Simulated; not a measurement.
The cell is a 10-atom cell of La3YO6 built on A-La2O3 (relaxed group Pm); cell and atoms were relaxed with r2SCAN. The symmetry is Pm (No. 6, monoclinic); conventional cell a = 6.051 Å, b = 3.883 Å, c = 6.697 Å, β = 90.2°, 15.73 Å³ an atom. La is surrounded by 7 O at 2.35–2.67 Å; Y is surrounded by 7 O at 2.24–2.78 Å; O is surrounded by 2 Y at 2.24 Å and 2 La at 2.38–2.53 Å; O is surrounded by 1 Y at 2.25 Å and 3 La at 2.32–2.35 Å; O is surrounded by 4 La at 2.54–2.77 Å and 2 Y at 2.78 Å; La is surrounded by 7 O at 2.32–2.85 Å; La is surrounded by 7 O at 2.37–2.77 Å; O is surrounded by 1 Y at 2.24 Å and 3 La at 2.37–2.51 Å (further sites aren't listed).

```
La Y O
1.0
     6.05116    0.00000    0.01296
     0.00000    3.88275    0.00000
     0.01436    0.00000    6.69691
La Y O
3 1 6
Direct
  0.76381 0.50000 0.32772
  0.75704 0.00000 0.84077
  0.24745 0.50000 0.66442
  0.26134 0.00000 0.17311
  0.34636 0.50000 0.32054
  0.63346 0.00000 0.16912
  0.98958 0.50000 0.00752
  0.34259 0.00000 0.84690
  0.64588 0.50000 0.66692
  0.01248 0.00000 0.48298
```

4 runs of a PAW code on this cell differ in the functional (and in the settings that go with it). Levels are in eV from each run's valence top; v1 is the last filled band, c1 the first empty one.

Run A, mean stress -1.2 GPa (compression positive):

| point | v5 | v3 | v1 | c1 | c2 | c3 |
| --- | --- | --- | --- | --- | --- | --- |
| Γ | -0.56 | -0.48 | -0.12 | 5.39 | 6.11 | 6.25 |
| Z | -0.74 | -0.68 | -0.37 | 5.37 | 5.69 | 6.48 |
| D | -0.64 | -0.52 | -0.32 | 5.32 | 5.58 | 6.94 |
| B | -0.93 | -0.44 | -0.27 | 5.68 | 5.84 | 6.52 |
| A | -0.67 | -0.39 | -0.12 | 6.18 | 6.33 | 6.68 |
| E | -0.72 | -0.41 | 0.00 | 6.26 | 6.30 | 6.39 |

Run B, mean stress 0.0 GPa (compression positive):

| point | v5 | v3 | v1 | c1 | c2 | c3 |
| --- | --- | --- | --- | --- | --- | --- |
| Γ | -0.55 | -0.47 | -0.16 | 4.31 | 4.88 | 5.10 |
| Z | -0.70 | -0.63 | -0.35 | 4.28 | 4.57 | 5.12 |
| D | -0.62 | -0.49 | -0.31 | 4.27 | 4.47 | 5.27 |
| B | -0.90 | -0.42 | -0.26 | 4.55 | 4.76 | 5.16 |
| A | -0.65 | -0.39 | -0.15 | 4.92 | 4.97 | 5.35 |
| E | -0.68 | -0.39 | 0.00 | 4.99 | 4.99 | 5.06 |

Run C, mean stress -1.1 GPa (compression positive):

| point | v5 | v3 | v1 | c1 | c2 | c3 |
| --- | --- | --- | --- | --- | --- | --- |
| Γ | -0.56 | -0.48 | -0.12 | 6.14 | 6.84 | 7.01 |
| Z | -0.75 | -0.68 | -0.37 | 6.12 | 6.45 | 7.24 |
| D | -0.64 | -0.52 | -0.31 | 6.07 | 6.33 | 7.71 |
| B | -0.93 | -0.44 | -0.27 | 6.43 | 6.59 | 7.28 |
| A | -0.68 | -0.39 | -0.12 | 6.94 | 7.09 | 7.44 |
| E | -0.73 | -0.41 | 0.00 | 7.02 | 7.06 | 7.15 |

Run D, mean stress +1.5 GPa (compression positive):

| point | v5 | v3 | v1 | c1 | c2 | c3 |
| --- | --- | --- | --- | --- | --- | --- |
| Γ | -0.54 | -0.46 | -0.15 | 3.86 | 4.37 | 4.56 |
| Z | -0.69 | -0.63 | -0.35 | 3.89 | 4.13 | 4.57 |
| D | -0.61 | -0.48 | -0.30 | 3.83 | 4.00 | 4.70 |
| B | -0.88 | -0.41 | -0.26 | 4.09 | 4.27 | 4.62 |
| A | -0.64 | -0.38 | -0.14 | 4.41 | 4.46 | 4.76 |
| E | -0.67 | -0.38 | 0.00 | 4.46 | 4.47 | 4.58 |

Question: Match the runs to PBE, r2SCAN, HSE06, PBE0.

Answer: A is HSE06, B is r2SCAN, C is PBE0, D is PBE. In order of the gap: PBE 3.82, r2SCAN 4.21, HSE06 5.28, PBE0 6.02 eV. The stress vanishes for r2SCAN, which relaxed the cell.

Values at 0 K without nuclear motion; spin polarisation is off, and the phase may be a hypothetical one.

The runs are scalar-relativistic, without spin-orbit coupling.

The program warns that its thresholds are loose for a hybrid's stress.

The meshes of the hybrids are coarse, so their gaps aren't converged to the digits shown.

Wall times with 10 atoms in the input: PBE band structure, 30 s on 2 threads; r2SCAN single point, 35 s on 2 threads; HSE06 single point, 78 s on one NVIDIA H100 GPU, with 2 threads; PBE0 single point, 91 s on one NVIDIA H100 GPU, with 2 threads; PBE relaxation, 2.7 min on 2 threads; r2SCAN relaxation, 2.9 min on 2 threads. They ran on 2 threads of AMD EPYC 7R13 (Zen 3), plus one NVIDIA H100 GPU for 2 of the runs. Launch command of the longest: `dft run input.yaml --threads 2 --pin off --max-ram 29491MiB --backend cpu --events-out ev --progress --plain --runs-dir out`. The times give a sense of scale, and aren't a controlled comparison. The hosts were shared, so the times are rough. The program was a development build.
